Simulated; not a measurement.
## P started on a F site in rocksalt NaF, 64 atoms, charge −1

All numbers come from an electronic-structure code (PAW, plane waves, no spin–orbit coupling) at the single k point (¼, ¼, ¼) without its symmetry partners. The atoms were relaxed with PBEsol in a fixed cell; other functionals are single points on those atoms unless said otherwise. The valence top and gap of the host come from its small cell on a dense mesh, with the band extrema sought between the mesh points, lined up by the mean potential, PBEsol gap 6.20 eV, HSE06 gap 8.50 eV. The charge correction uses an assumed dielectric constant of 5.1.

Relaxed structure:

```
F P Na
1.0
     9.26000    0.00000    0.00000
     0.00000    9.26000    0.00000
     0.00000    0.00000    9.26000
F P Na
31 1 32
Direct
  0.25026 0.00006 0.00052
  0.24988 0.00024 0.50018
  0.24989 0.50034 0.00014
  0.74976 0.00020 0.00036
  0.74981 0.00010 0.50067
  0.74968 0.49989 0.00028
  0.74928 0.49976 0.50072
  0.99952 0.24923 0.99923
  0.99170 0.24154 0.50001
  0.99859 0.75148 0.00032
  0.98468 0.76516 0.50079
  0.50120 0.24888 0.00049
  0.51450 0.23519 0.50032
  0.50074 0.75080 0.00168
  0.50784 0.75852 0.50116
  0.99860 0.99976 0.24891
  0.99964 0.00158 0.75134
  0.98458 0.50011 0.23520
  0.99177 0.50023 0.75868
  0.50076 0.99857 0.24978
  0.50106 0.00037 0.75179
  0.50769 0.49976 0.24228
  0.51438 0.50000 0.76515
  0.25012 0.23508 0.23539
  0.25060 0.24257 0.75806
  0.24960 0.75760 0.24260
  0.25012 0.76516 0.76548
  0.74983 0.24866 0.24935
  0.75117 0.24929 0.75102
  0.74858 0.75048 0.25014
  0.74984 0.75130 0.75178
  0.24888 0.50040 0.49990
  0.00023 0.00051 0.00009
  0.99579 0.00243 0.50014
  0.99587 0.50067 0.99792
  0.97765 0.50640 0.49418
  0.49984 0.99968 0.00089
  0.50395 0.99785 0.50092
  0.50391 0.49986 0.00289
  0.52067 0.49444 0.50665
  0.25013 0.24596 0.99758
  0.25575 0.22880 0.49407
  0.24956 0.75401 0.00298
  0.24459 0.77178 0.50762
  0.75046 0.25034 0.00015
  0.75219 0.24603 0.50030
  0.74965 0.74976 0.00137
  0.74705 0.75411 0.50084
  0.24979 0.99737 0.24644
  0.25030 0.00292 0.75425
  0.24438 0.49288 0.22860
  0.25653 0.50580 0.77153
  0.74962 0.99941 0.25090
  0.75081 0.00010 0.75040
  0.74700 0.49958 0.24664
  0.75231 0.50039 0.75461
  0.00269 0.25274 0.25241
  0.00349 0.25399 0.74643
  0.00227 0.74709 0.25370
  0.00288 0.74781 0.74752
  0.49728 0.25179 0.25304
  0.49850 0.25266 0.74775
  0.49592 0.74636 0.25437
  0.49740 0.74747 0.74894
```

Chemical potentials μ are those of reference phases of the elements at zero temperature by the same functional (the usual solids, diamond for C, grey Sn, and the molecules H2, N2, O2, F2, Cl2, Br2 and S8).

```tsv
functional	E(defect) − E(host) − Σ nμ + q·E_VBM (eV)	monopole (eV)	alignment (eV)	formation energy at E_F = VBM (eV)	moment (μB)	wall time, shared host
PBEsol	13.84	0.43	0.04	14.31	1.0	10 s on NVIDIA H100 (relaxation)
HSE06	15.56	0.43	0.04	16.03	1.0	29 s on NVIDIA H100
```

**Question.** How does the monopole term follow by hand for this cubic cell?

**Answer.** q²·α·e²/(4πε₀)/(2εL) with the Madelung constant α = 2.837 and e²/4πε₀ = 14.40 eV·Å: 1 × 2.837 × 14.40 / (2 × 5.1 × 9.260) = 0.43 eV.

HSE06 one-electron levels near the gap (the ten most localised at most), from the host's valence top, not corrected for the charge's images:

```tsv
level (eV)	spin	filling	atoms sharing it	element of the atom with most weight
4.66	up	1.00	2.2	P
5.58	up	1.00	2.4	P
5.58	up	1.00	2.4	P
5.84	down	1.00	2.5	P
5.85	down	1.00	2.5	P
7.63	down	0.00	2.8	P
```

PBEsol tends to spread a hole over several anions where a hybrid would trap it on one, and single points on PBEsol atoms lack that distortion.

All elements are taken at their own reference at once; growth conditions shift these energies, within the limits that competing phases set.

One k point and a cell of this size can leave errors of several tenths of an eV in such numbers.
